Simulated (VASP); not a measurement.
# AlGa3As4 (P-43m) in VASP: a series of runs

The runs below take AlGa3As4 through phonons, dielectric tensor, with PBEsol.

All numbers are computed with VASP 6.6.1; they aren't measurements. Logs are shortened: lines on timing, memory, paths and dates and some standing lists are left out, and cuts for length are marked.

**1. The crystal as given**

It takes space group P-43m (No. 215, cubic). Conventional cell: a = 5.669 Å, b = 5.669 Å, c = 5.669 Å, α = 90.00°, β = 90.00°, γ = 90.00°. Al (site symmetry -43m) is surrounded by 4 As at 2.45 Å. Ga (site symmetry -42m) has 4 As at 2.45 Å as nearest neighbours. As (site symmetry 3m) is surrounded by 3 Ga at 2.45 Å and 1 Al at 2.45 Å.

The cell was built by a generator and needn't be a form met in nature.

**2. Phonons, PBEsol**

Contents of POSCAR:

```
AlGa3As4
1.0
    5.6687120161      0.0000000000      0.0000000000
    0.0000000000     -5.6687120161      0.0000000000
    0.0000000000      0.0000000000     -5.6687120161
  Al              Ga              As
     1     3     4
Direct
     0.0000000000000000    0.5000000000000000    0.5000000000000000
     0.5000000000000000    0.0000000000000000    0.5000000000000000
     0.5000000000000000    0.5000000000000000    0.0000000000000000
     0.0000000000000000    0.0000000000000000    0.0000000000000000
     0.2500293835507392    0.2499706164492608    0.2499706164492608
     0.7499706164492608    0.7500293835507392    0.2499706164492608
     0.7499706164492608    0.2499706164492608    0.7500293835507392
     0.2500293835507392    0.7500293835507392    0.7500293835507392
```

Contents of INCAR.step1:

```
PREC = Accurate
ENCUT = 600
EDIFF = 1E-8
ISMEAR = 0
SIGMA = 0.03
LREAL = False
LASPH = True
NELM = 80
ALGO = Fast
ISIF = 3
LWAVE = False
LCHARG = False
GGA = PS
KPAR = 2
IBRION = 2
NSW = 40
EDIFFG = -0.002
```

Contents of INCAR.step2:

```
PREC = Accurate
ENCUT = 600
EDIFF = 1E-8
ISMEAR = 0
SIGMA = 0.03
LREAL = False
LASPH = True
NELM = 80
ALGO = Fast
ISIF = 2
LWAVE = False
LCHARG = False
GGA = PS
KPAR = 2
IBRION = 6
NFREE = 2
POTIM = 0.015
NSW = 1
```

Contents of KPOINTS:

```
Automatic mesh
0
Gamma
  4 4 4
```

Potentials or basis: VASP PAW PBE potentials, release 64 (Al, Ga_d, As).

Started as:

```
$ cat potpaw_PBE.64/Al/POTCAR potpaw_PBE.64/Ga_d/POTCAR potpaw_PBE.64/As/POTCAR > POTCAR
$ cp INCAR.step1 INCAR
$ mpirun -np 2 vasp_std > vasp.out
$ cp CONTCAR POSCAR
$ cp INCAR.step2 INCAR
$ mpirun -np 2 vasp_std > vasp.out
```

OUTCAR:

```text
PREC = Accurate
   ENCUT = 600
   EDIFF = 1E-8
   ISMEAR = 0
   LREAL = False
   LASPH = True
   NELM = 80
   ISIF = 2
   GGA = PS
   IBRION = 6
   NFREE = 2
   POTIM = 0.015
   NSW = 1

 ion  position               nearest neighbor table
   1  0.000  0.500  0.500-   5 2.45   6 2.45   7 2.45   8 2.45
   2  0.500  0.000  0.500-   5 2.45   6 2.45   7 2.45   8 2.45
   3  0.500  0.500  0.000-   5 2.45   6 2.45   7 2.45   8 2.45
   4  0.000  0.000  0.000-   5 2.45   6 2.45   7 2.45   8 2.45
   5  0.250  0.250  0.250-   2 2.45   3 2.45   4 2.45   1 2.45
   6  0.750  0.750  0.250-   2 2.45   3 2.45   4 2.45   1 2.45
   7  0.750  0.250  0.750-   2 2.45   3 2.45   4 2.45   1 2.45
   8  0.250  0.750  0.750-   2 2.45   3 2.45   4 2.45   1 2.45

  LATTYP: Found a simple cubic cell.
 ALAT       =     5.6677467784

  Lattice vectors:

 A1 = (   5.6677467784,   0.0000000000,   0.0000000000)
 A2 = (   0.0000000000,  -5.6677467784,   0.0000000000)
 A3 = (   0.0000000000,   0.0000000000,  -5.6677467784)

Analysis of symmetry for initial positions (statically):
=====================================================================
 Subroutine PRICEL returns:
 Original cell was already a primitive cell.

 Routine SETGRP: Setting up the symmetry group for a
 simple cubic supercell.

 Subroutine GETGRP returns: Found 24 space group operations
 (whereof  8 operations were pure point group operations)
 out of a pool of 48 trial point group operations.

The static configuration has the point symmetry D_2d.
 The point group associated with its full space group is T_d .

Analysis of symmetry for dynamics (positions and initial velocities):
=====================================================================
 Subroutine PRICEL returns:
 Original cell was already a primitive cell.

 Routine SETGRP: Setting up the symmetry group for a
 simple cubic supercell.

 Subroutine GETGRP returns: Found 24 space group operations
 (whereof  8 operations were pure point group operations)
 out of a pool of 48 trial point group operations.

The dynamic configuration has the point symmetry D_2d.
 The point group associated with its full space group is T_d .

 Subroutine INISYM returns: Found 24 space group operations
 (whereof  8 operations are pure point group operations),
 and found     1 'primitive' translations

----------------------------------------------------------------------------------------

                                     Primitive cell

  volume of cell :     182.0670

  direct lattice vectors                    reciprocal lattice vectors
     5.667746778  0.000000000  0.000000000     0.176436958  0.000000000  0.000000000
     0.000000000 -5.667746778  0.000000000     0.000000000 -0.176436958  0.000000000
     0.000000000  0.000000000 -5.667746778     0.000000000  0.000000000 -0.176436958

  length of vectors
     5.667746778  5.667746778  5.667746778     0.176436958  0.176436958  0.176436958

  position of ions in fractional coordinates (direct lattice)
     0.000000000  0.500000000  0.500000000
     0.500000000  0.000000000  0.500000000
     0.500000000  0.500000000  0.000000000
     0.000000000  0.000000000  0.000000000
     0.250033230  0.249966770  0.249966770
     0.749966770  0.750033230  0.249966770
     0.749966770  0.249966770  0.750033230
     0.250033230  0.750033230  0.750033230

  ion indices of the primitive-cell ions
   primitive index   ion index
                 1           1
                 2           2
                 3           3
                 4           4
                 5           5
                 6           6
                 7           7
                 8           8

[... 56 lines left out ...]
   EDIFF  = 0.1E-07   stopping-criterion for ELM
   LREAL  =      F    real-space projection
   EDIFFG = 0.1E-06   stopping-criterion for IOM
   NSW    =    133    number of steps for IOM
   IBRION =      6    ionic relax: 0-MD 1-quasi-New 2-CG
   NFREE  =      2    steps in history (QN), initial steepest desc. (CG)
   ISIF   =      2    stress and relaxation
   ISYM   =      2    0-nonsym 1-usesym 2-fastsym
   POTIM  = 0.0150    time-step for ionic-motion
   TEBEG  =    0.0;   TEEND  =   0.0 temperature during run
   PSTRESS=    0.0 pullay stress
   NELECT =      62.0000    total number of electrons
   NUPDOWN=      -1.0000    fix difference up-down
   EMIN   =  10.00;   EMAX   =-10.00  energy-range for DOS
   EFERMI =   0.00;   METHOD = LEGACY
   ISMEAR =     0;   SIGMA  =   0.03  broadening in eV -4-tet -1-fermi 0-gaus
   EFERMI_NEDOS =   21; number of points for ismear=-14 and -15
   IALGO  =     68    algorithm
   IMIX   =      4    mixing-type and parameters
     AMIX     =   0.40;   BMIX     =  1.00
     AMIX_MAG =   1.60;   BMIX_MAG =  1.00
  volume/ion in A,a.u.               =      22.76       153.58
  Fermi-wavevector in a.u.,A,eV,Ry     =   1.143216  2.160365 17.782036  1.306943
  Thomas-Fermi vector in A             =   2.279912
   LORBIT       =      0    0 simple, 1 ext, 2 COOP (PROOUT), +10 PAW based schemes
   GGA     = PS    functional components
   LHFCALC =     F    Hartree Fock is set to
   AEXX    =    0.0000 exact exchange contribution
   IVDW    =     0    specifies the selected vdW correction
   LEPSILON=     F    determine dielectric tensor
   LRPA    =     F    only Hartree local field effects (RPA)
 finite differences with symmetry
 non-spin polarized calculation
 RMM-DIIS sequential band-by-band and
 Gauss-broadening in eV      SIGMA  =   0.03
  energy-cutoff  :      600.00
  volume of cell :      182.07
 maximum number of plane-waves:      6094
 NGX is ok and might be reduce to    48
   NGX = 23   NGY = 23   NGZ = 23

--------------------------------------- Ionic step        1  -------------------------------------------

 number of electron      61.9999999 magnetization

 Free energy of the ion-electron system (eV)
  ---------------------------------------------------
  ext. energy  EPLUGINS =         0.00000000
  ---------------------------------------------------
  free energy    TOTEN  =       -37.29649149 eV

  energy without entropy =      -37.29649149  energy(sigma->0) =      -37.29649149

------------------------ aborting loop because EDIFF is reached ----------------------------------------

  FORCE on cell =-STRESS in cart. coord.  units (eV):
  Direction    XX          YY          ZZ          XY          YZ          ZX
  --------------------------------------------------------------------------------------
  -------------------------------------------------------------------------------------
  Total        0.0024638      0.0024638      0.0024638      0.0000000      0.0000000      0.0000000
  in kB        0.0216814      0.0216814      0.0216814      0.0000000      0.0000000      0.0000000
  external PRESSURE =       0.0216814 kB  Pullay stress =       0.0000000 kB
[... 323 lines left out ...]
--------------------------------------- Ionic step        9  -------------------------------------------

 number of electron      61.9999999 magnetization

 Free energy of the ion-electron system (eV)
  ---------------------------------------------------
  ext. energy  EPLUGINS =         0.00000000
  ---------------------------------------------------
  free energy    TOTEN  =       -37.29531083 eV

  energy without entropy =      -37.29531083  energy(sigma->0) =      -37.29531083

 E-fermi :   3.9291     XC(G=0):  -9.5999

 val. band max:        3.7418376459   @ k =   0.0000   0.0000   0.0000
 cond. band min:       4.4757453282   @ k =   0.0000   0.0000   0.0000
 fundamental gap:      0.7339076823
 Fermi energy:         3.9290573596

 k-point     1 :       0.0000    0.0000    0.0000
  band No.  band energies     occupation
      1     -11.0021      2.00000
      2     -11.0020      2.00000
      3     -11.0004      2.00000
      4     -10.9121      2.00000
      5     -10.9078      2.00000
      6     -10.9073      2.00000
[... 984 lines left out ...]
  FREE ENERGIE OF THE ION-ELECTRON SYSTEM (eV)
  ---------------------------------------------------
  free  energy   TOTEN  =       -37.2953108298 eV

  energy  without entropy=      -37.2953108298  energy(sigma->0) =      -37.29531083

 INTERNAL STRAIN TENSORS FROM DISPLACED ATOMS
 ============================================

 INTERNAL STRAIN TENSOR FOR ION    1 for displacements in x,y,z  (eV/Angst):
          X           Y           Z          XY          YZ          ZX
  --------------------------------------------------------------------------------
  x     0.00000    -0.00000    -0.00000     0.00000     8.06532     0.00000
  y    -0.00000     0.00000    -0.00000     0.00000     0.00000     8.06532
  z     0.00000     0.00000     0.00000     8.06532     0.00000     0.00000

 INTERNAL STRAIN TENSOR FOR ION    8 for displacements in x,y,z  (eV/Angst):
          X           Y           Z          XY          YZ          ZX
  --------------------------------------------------------------------------------
  x     0.36766    -0.31067    -0.31067     0.03650    -7.37072     0.03650
  y     0.31067    -0.36766     0.31067    -0.03650     0.03650    -7.37072
  z     0.31067     0.31067    -0.36766    -7.37072     0.03650    -0.03650

 Eigenvectors and eigenvalues of the dynamical matrix
 ----------------------------------------------------

   1 f  =   10.642807 THz    66.870726 2PiTHz  355.005817 cm-1    44.015092 meV
             X         Y         Z           dx          dy          dz
      0.000000 -2.833873 -2.833873    -0.458274    0.458274    0.615103
      2.833873  0.000000 -2.833873     0.013267   -0.013267    0.078213
      2.833873 -2.833873  0.000000     0.013267    0.058271   -0.017807
      0.000000  0.000000  0.000000    -0.058271   -0.013267   -0.017807
      1.417125 -1.416748 -1.416748    -0.056933   -0.095899   -0.102567
      4.250622 -4.250998 -1.416748     0.095899    0.056933   -0.102567
      4.250622 -1.416748 -4.250998     0.056933   -0.056933    0.011299
      1.417125 -4.250998 -4.250998     0.209765   -0.209765   -0.216432
[... 243 lines left out ...]
  24 f/i=    0.002696 THz     0.016942 2PiTHz    0.089942 cm-1     0.011151 meV
             X         Y         Z           dx          dy          dz
      0.000000 -2.833873 -2.833873    -0.014085    0.023978   -0.222447
      2.833873  0.000000 -2.833873    -0.022651    0.038562   -0.358389
      2.833873 -2.833873  0.000000    -0.022651    0.038632   -0.357740
      0.000000  0.000000  0.000000    -0.022692    0.038562   -0.357740
      1.417125 -1.416748 -1.416748    -0.023327    0.040197   -0.371064
      4.250622 -4.250998 -1.416748    -0.023702    0.039822   -0.371048
      4.250622 -1.416748 -4.250998    -0.023286    0.039798   -0.371024
      1.417125 -4.250998 -4.250998    -0.023661    0.040173   -0.371088

 ELASTIC MODULI CONTR FROM IONIC RELAXATION (kBar)
 Direction    XX          YY          ZZ          XY          YZ          ZX
 --------------------------------------------------------------------------------
 XX          -0.9316      0.3791      0.3791      0.0000      0.0000     -0.0000
 YY           0.3791     -0.9316      0.3791      0.0000      0.0000     -0.0000
 ZZ           0.3791      0.3791     -0.9316     -0.0000      0.0000      0.0000
 XY           0.0000      0.0000     -0.0000   -208.9738     -0.0000      0.0000
 YZ           0.0000     -0.0000     -0.0000      0.0000   -208.9738      0.0000
 ZX          -0.0000     -0.0000      0.0000      0.0000      0.0000   -208.9738
 --------------------------------------------------------------------------------
```

Wall time 18 min (2 MPI ranks of Intel Xeon Platinum 8259CL at 2.50GHz (Skylake/Cascade Lake), shared host); peak memory 0.58 GiB.

Results:

```
Relaxed volume                                          : 22.76 Å³/atom
Relaxed cell                                            : a = 5.668 Å, b = 5.668 Å, c = 5.668 Å, α = 90.00°, β = 90.00°, γ = 90.00°
Space group after relaxing (to 0.05 Å)                  : P-43m (No. 215)
Highest phonon frequency at Γ, LO-TO splitting left out : 355 cm⁻¹
```

Final structure:
```
Al Ga As
1.0
     5.66775    0.00000    0.00000
     0.00000   -5.66775    0.00000
     0.00000    0.00000   -5.66775
Al Ga As
1 3 4
Direct
  0.00000 0.50000 0.50000
  0.50000 0.00000 0.50000
  0.50000 0.50000 0.00000
  0.00000 0.00000 0.00000
  0.25003 0.24997 0.24997
  0.74997 0.75003 0.24997
  0.74997 0.24997 0.75003
  0.25003 0.75003 0.75003
```

Phonon frequencies in cm⁻¹ (negative: imaginary):
```
              q point                                                                          frequencies
(0.000, 0.000, 0.000)  0 0 0 72 72 72 83 83 83 212 212 218 237 237 237 244 244 244 255 255 255 355 355 355
```

Caveat: the PAW data sets were made with another functional, which shifts forces and pressure a little.

(Continued in part 2 of 2.)
